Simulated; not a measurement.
# SnS2: the cost of one run

Method: DFT PBE, scalar-relativistic, plane waves, PAW.

## 1. The system as given

Symmetry: Fm-3m, No. 225, cubic system. Conventional cell: a = 6.372 Å, b = 6.372 Å, c = 6.372 Å, α = 90.00°, β = 90.00°, γ = 90.00°. Sn (site symmetry m-3m) is surrounded by 8 S at 2.76 Å. S (site symmetry -43m) has 4 Sn at 2.76 Å as nearest neighbours.

Coordinates:

```cif
data_structure
_symmetry_space_group_name_H-M 'P 1'
_symmetry_Int_Tables_number 1
_cell_length_a 4.5060
_cell_length_b 4.5060
_cell_length_c 4.5060
_cell_angle_alpha 60.000
_cell_angle_beta 60.000
_cell_angle_gamma 60.000
_cell_volume 64.69
loop_
_atom_site_label
_atom_site_type_symbol
_atom_site_fract_x
_atom_site_fract_y
_atom_site_fract_z
_atom_site_occupancy
Sn1 Sn 0.00000 0.00000 0.00000 1
S1 S 0.25000 0.25000 0.25000 1
S2 S 0.75000 0.75000 0.75000 1
```

The cell is invented: random cell by space group and Wyckoff sites (Fm-3m, No. 225). The dimensions are guesses.

## 2. A first look at the guess

Input file input.yaml:

```yaml
crystal:
  lattice:
    - [0.0, 3.18619287, 3.18619287]
    - [3.18619287, 0.0, 3.18619287]
    - [3.18619287, 3.18619287, 0.0]
  atoms:
    - { symbol: Sn, position: [0.0, 0.0, 0.0] }
    - { symbol: S, position: [0.25, 0.25, 0.25] }
    - { symbol: S, position: [0.75, 0.75, 0.75] }
basis:
  ecutwfc: 420
kpoints:
  mp_grid: { grid: [6, 6, 6] }
hamiltonian:
  xc: pbe
scf:
  occupations: { method: gaussian, width: 0.1 }
  lower_state_search: "off"
output:
  forces: true
  stress: true
  eigenvalues: true
```

The run is started by

```
dft run input.yaml --threads 1 --pin off --max-ram 2048MiB --backend cpu --events-out ev --progress --plain --runs-dir out
```

**Question.** How long does this run take on 1 thread of Arm Neoverse N1, shared host, and how much memory does it need?

About 2.6 s, with a peak of 0.3 GiB.
